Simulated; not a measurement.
Level of theory: DFT PBE, scalar-relativistic, plane waves, PAW. All cells share a 420 eV cutoff and Γ-centred k meshes spaced at most about 0.3 Å⁻¹ (2π included). No spin polarisation.

These are static total energies at zero pressure.

Two relaxed structures of Mg3Cd2Te5:

A. Space group I-4m2 (No. 119), tetragonal, a = 4.639 Å, c = 32.694 Å. Around Mg on a site of symmetry 2mm lie 4 Te at 2.82 Å; Mg on a site of symmetry -4m2 has 4 Te at 2.82 Å; around Cd lie 4 Te at 2.86 Å; around Te on a site of symmetry 2mm lie 4 Mg at 2.82 Å; Te on a second site of symmetry 2mm is surrounded by 2 Mg at 2.82 Å and 2 Cd at 2.86 Å; 1 more site not described.

B. Space group R3m (No. 160), trigonal, a = 4.638 Å, c = 56.667 Å. Around Mg on its first site lie 4 Te at 2.82–2.83 Å; Mg on its second site is surrounded by 4 Te at 2.82–2.83 Å; around Mg on its third site lie 4 Te at 2.82–2.83 Å; Cd on its first site has 4 Te at 2.85–2.87 Å; Te on its first site is surrounded by 4 Mg at 2.82–2.83 Å; 5 more sites not described.

Problem. Which arrangement of the elements on these sites is preferred, and by what margin?

Solution. They are level within the accuracy (under 1 meV/atom apart). The two share one framework of sites and differ in which element sits where. A has Mg and Cd ordered on zinc blende sites, space group I-4m2 (No. 119), 35.2 Å³/atom and a gap of 1.45 eV on its mesh; B has Mg and Cd ordered on zinc blende sites, space group R3m (No. 160), 35.2 Å³/atom and a gap of 1.26 eV. Counting Te atoms around Cd and Mg (those within 1.25 times the shortest such distance or 1.15 times the sum of covalent radii, 1.27 where that leaves under three), A and B both have Mg 4, Cd 4. Both come from invented guesses. Shaken at random and relaxed again, A came back.

Spin–orbit coupling, which can matter for Te, is left out. Kohn–Sham gaps at this level usually fall short of measured ones. The missing spin–orbit coupling can work the other way here. Cells without such a test can be saddle points.
